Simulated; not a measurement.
## C, A15: geometry optimisation

The calculation used DFT, revPBE, plane waves (420 eV) with PAW, scalar-relativistic. (PAW data from PBE, frozen cores regenerated.)

k-point mesh 7×7×7, Fermi-Dirac smearing 0.1 eV, no spin polarisation. Cell and atoms relax.

Starting structure:

```yaml
crystal:
  lattice:
    - [3.7546000832, 0.0, 0.0]
    - [0.0, 3.7546000832, 0.0]
    - [0.0, 0.0, 3.7546000832]
  atoms:
    - { symbol: C, position: [0.0, 0.0, 0.0] }
    - { symbol: C, position: [0.5, 0.5, 0.5] }
    - { symbol: C, position: [0.25, 0.0, 0.5] }
    - { symbol: C, position: [0.75, 0.0, 0.5] }
    - { symbol: C, position: [0.5, 0.25, 0.0] }
    - { symbol: C, position: [0.5, 0.75, 0.0] }
    - { symbol: C, position: [0.0, 0.5, 0.25] }
    - { symbol: C, position: [0.0, 0.5, 0.75] }
hamiltonian:
  xc: revpbe
  pseudopotentials:
    kind: paw
    paw:
      C: "pseudopotentials/C.paw"
basis:
  ecutwfc: 420
  fft_grid_basis: typed
kpoints:
  mp_grid: { grid: [7, 7, 7], shift: [0, 0, 0] }
magnetization:
  spin_polarized: false
scf:
  occupations: { method: fermi_dirac, width: 0.1 }
relax:
  max_steps: 60
  f_tol: 0.01
  cell: {}
```

Question: The pressure at the start is 20.2 GPa. By how much does the volume change?

Answer: From 6.62 to 7.38 Å³ per atom, 11.6 %. The final cell has a = 3.895 Å.

Question: How much energy does the relaxation gain?

Answer: 44.6 meV per atom.

Time and hardware: the revPBE relaxation behind this (8 atoms in its input) took 3.1 s of wall time on 4 threads of Arm Neoverse V2, with a peak memory of 0.33 GiB. The command was `dft run input.yaml --threads 4 --pin off --max-ram 8192MiB --backend cpu --events-out ev --progress --plain --runs-dir out`. The host was shared, and the program was a development build.
